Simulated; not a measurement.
The calculation used an electronic-structure code, DFT PBE, scalar-relativistic, plane waves, PAW. All cells share a 420 eV cutoff and Γ-centred k meshes spaced about 0.3 Å⁻¹ or finer (0.25 for metals, 2π included). No spin polarisation.

A search over trial structures of Hf₃Ge gave this relaxed cell.

```cif
data_structure
_symmetry_space_group_name_H-M 'Cmcm'
_symmetry_Int_Tables_number 63
_cell_length_a 3.5957
_cell_length_b 10.7173
_cell_length_c 8.5634
_cell_angle_alpha 90.000
_cell_angle_beta 90.000
_cell_angle_gamma 90.000
_cell_volume 330.00
loop_
_atom_site_label
_atom_site_type_symbol
_atom_site_symmetry_multiplicity
_atom_site_Wyckoff_symbol
_atom_site_fract_x
_atom_site_fract_y
_atom_site_fract_z
_atom_site_occupancy
Hf1 Hf 4 c 0.50000 0.06099 0.75000 1
Hf2 Hf 8 f 0.50000 0.36406 0.54019 1
Ge1 Ge 4 c 0.00000 0.26590 0.75000 1
```

Q: Is it a true minimum?

A: As far as tested, yes. The phonons at Γ show no imaginary mode. (Phonon run: 10×10×4 k mesh, Gaussian smearing of 0.10 eV.) After random moves of the atoms it relaxes back. Other q points weren't tested. The optical modes at Γ run from 83 to 225 cm⁻¹. Hf on a site of symmetry m2m has 2 Ge at 2.84 Å, 1 Ge at 3.16 Å, 8 Hf at 3.17–3.30 Å and 4 Hf at 3.60–3.71 Å; Hf on a site of symmetry m is surrounded by 3 Ge at 2.75–2.85 Å, 7 Hf at 2.99–3.30 Å and 4 Hf at 3.59–3.71 Å; Ge is surrounded by 8 Hf at 2.75–2.85 Å, 1 Hf at 3.16 Å and 2 Ge at 3.60 Å.

Spin–orbit coupling, which can matter for Hf, is left out. Phonons of metals hang on the k mesh and the smearing.

Wall time of the runs, where recorded: PBE cell relaxation (8 atoms), 4.3 min on one thread; PBE phonon run, 12 min on 3 threads. They ran on Intel Xeon 6975P-C (Granite Rapids). Launch command of the longer: `dft run input.yaml --threads 3 --pin off --max-ram 7680MiB --backend cpu --events-out ev --progress --plain --runs-dir out`. This isn't a like-for-like benchmark. The hosts were shared, and the program was a development build.
